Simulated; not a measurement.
Computed with DFT PBE, scalar-relativistic, plane waves, PAW. All cells share a 420 eV cutoff and Γ-centred k meshes spaced about 0.3 Å⁻¹ or finer (0.25 for metals, 2π included). No spin polarisation.

All energies are static (0 K, no zero-point motion).

Compare these two cells of Cd₃Cl₂, each relaxed at this level.

A.

```
Cd Cl
1.0
     3.24444   -6.33651    0.00000
     3.24444    6.33651    0.00000
     0.00000    0.00000    6.41828
Cd Cl
6 4
Direct
  0.39378 0.10622 0.75000
  0.10622 0.39378 0.25000
  0.60622 0.89378 0.25000
  0.89378 0.60622 0.75000
  0.50000 0.50000 0.50000
  0.00000 0.00000 0.00000
  0.31688 0.68312 0.87051
  0.18312 0.81688 0.37051
  0.68312 0.31688 0.12949
  0.81688 0.18312 0.62949
```

B.

```
Cd Cl
1.0
     0.00000    5.42358    5.42358
     5.42358    0.00000    5.42358
     5.42358    5.42358    0.00000
Cd Cl
6 4
Direct
  0.44693 0.05307 0.05307
  0.05307 0.44693 0.44693
  0.44693 0.05307 0.44693
  0.05307 0.44693 0.05307
  0.44693 0.44693 0.05307
  0.05307 0.05307 0.44693
  0.38339 0.87220 0.87220
  0.87220 0.38339 0.87220
  0.87220 0.87220 0.38339
  0.87220 0.87220 0.87220
```

Question: Which form is favoured at zero pressure, and by what margin per atom?

Answer: B is lower, by 24 meV/atom. A has space group Cmce (No. 64), 26.4 Å³/atom and no gap on its mesh; B has space group F-43m (No. 216), 31.9 Å³/atom and a gap of 1.40 eV. Counting Cl atoms around Cd (those within 1.25 times the shortest such distance or 1.15 times the sum of covalent radii; a plus sign parts nearer from farther groups; the shortest distance is added where it is long for a bond; a slash parts the counts of unlike sites), A has Cd 4/2+6 from 3.3 Å and B has Cd 2. The lower one is the more open, so pressure narrows the difference. In A, around Cd on a site of symmetry 2 lie 4 Cl at 2.84–2.97 Å, 2 Cd at 2.92 Å and 2 Cd at 3.24 Å; Cd on a site of symmetry 2/m has 4 Cd at 2.92 Å and 2 Cl at 3.32 Å; Cl has 4 Cd at 2.84–2.97 Å and 1 Cd at 3.32 Å. In B, Cd is surrounded by 2 Cl at 2.71 Å and 4 Cd at 3.02 Å; Cl has 3 Cd at 2.71 Å. Both come from trial cells of a structure search, whose lowest cell (P-1, 30.3 Å³/atom) lies 44 meV/atom below the lower of the two.

Kohn–Sham gaps at this level usually fall short of measured ones. The zero gap of Cmce may come from the functional, which often closes small gaps, or the cell may be a true semimetal. With atoms moved at random, B came back. A had no clear such test and can be a saddle point. Some structure types and database cells were kept out of the candidates from the start, so a known form may be missing.

Time and hardware: 3 of the runs behind this (PBE cell relaxation; inputs of 5 to 10 atoms) needed 82 s to 9.9 min of wall time each, on one thread of Arm Neoverse V1. Launch command: `dft run input.yaml --threads 1 --pin off --max-ram 2560MiB --backend cpu --events-out ev --progress --plain --runs-dir out`. The hosts were shared, and the program was a development build.
